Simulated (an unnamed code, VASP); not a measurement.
# ZrS2: VASP beside the unnamed code

The input INCAR:

```
ALGO = Fast
DIPOL = 0.5 0.5 0.500
EDIFF = 1E-6
ENCUT = 520
GGA = PE
IDIPOL = 3
ISIF = 2
ISMEAR = 0
IVDW = 12
LASPH = True
LCHARG = False
LDIPOL = True
LREAL = False
LWAVE = False
NBANDS = 19
NELM = 60
PREC = Accurate
SIGMA = 0.1
```

KPOINTS

```
k-points
0
Gamma
  6 6 1
```

POSCAR

```
ZrS2
1.0
    3.7835880000      0.0000000000      0.0000000000
   -1.8917940000      3.2766833255      0.0000000000
    0.0000000000      0.0000000000     32.0000000000
Zr S
1 2
Direct
    0.0000000000      0.0000000000      0.5000000000
    0.3333333333      0.6666666667      0.5501420627
    0.6666666667      0.3333333333      0.4498579373
```

Input for the unnamed code:

```yaml
crystal:
  lattice:
    - [3.783588, 0.0, 0.0]
    - [-1.891794, 3.2766833255, 0.0]
    - [0.0, 0.0, 32.0]
  atoms:
    - { symbol: Zr, position: [0.0, 0.0, 0.5] }
    - { symbol: S, position: [0.3333333333, 0.6666666667, 0.5501420627] }
    - { symbol: S, position: [0.6666666667, 0.3333333333, 0.4498579373] }
  periodic: [true, true, false]
basis:
  ecutwfc: 420
kpoints:
  mp_grid: { grid: [6, 6, 1] }
hamiltonian:
  xc: pbe
  dispersion: d3bj
scf:
  occupations: { method: gaussian, width: 0.1 }
output:
  forces: true
  stress: true
  eigenvalues: true
```

The cell was built by a generator and needn't be a form met in nature.

Alike in both runs: task single point; functional PBE; dispersion D3(BJ); k mesh 6 × 6 × 1; occupations gaussian, width 0.1 eV; no spin polarisation.

|  | VASP | unnamed code |
| --- | --- | --- |
| version | VASP 6.6.1 | unnamed code |
| potentials or method | VASP PAW PBE potentials, release 64 (Zr_sv, S) | scalar-relativistic, plane waves, PAW |
| plane-wave cutoff (eV) | 520 | 420 |
| valence electrons in the cell | 24 | 24 |

|  | VASP | unnamed code | unnamed code less VASP |
| --- | --- | --- | --- |
| gap on the k mesh at the Fermi level (eV) | 0.89 | 0.89 | +0.001 |
| least direct gap on the mesh (eV) | 1.56 | 1.56 | -0.003 |
| rms of the force components (eV/Å) | 0.901 | 0.903 | +0.0019 |

Atom by atom the forces differ by 0.002 eV/Å (rms over components).

Time and hardware:

|  | VASP | unnamed code |
| --- | --- | --- |
| wall time | not given | 12 s |
| run on | 1 core | 1 thread |
| processor | Intel Xeon 6975P-C (Granite Rapids) | Intel Xeon Platinum 8259CL (Skylake/Cascade Lake) |
| launch command | `mpirun -np 1 vasp_std > vasp.out` | `dft run input.yaml --threads 1 --pin off --max-ram 3072MiB --backend cpu --events-out ev --progress --plain --runs-dir out` |

Each time is that of a single run on a shared host, so it is rough. A time includes anything else that the run computed. The unnamed code was a development build. These times show the scale of the cost.
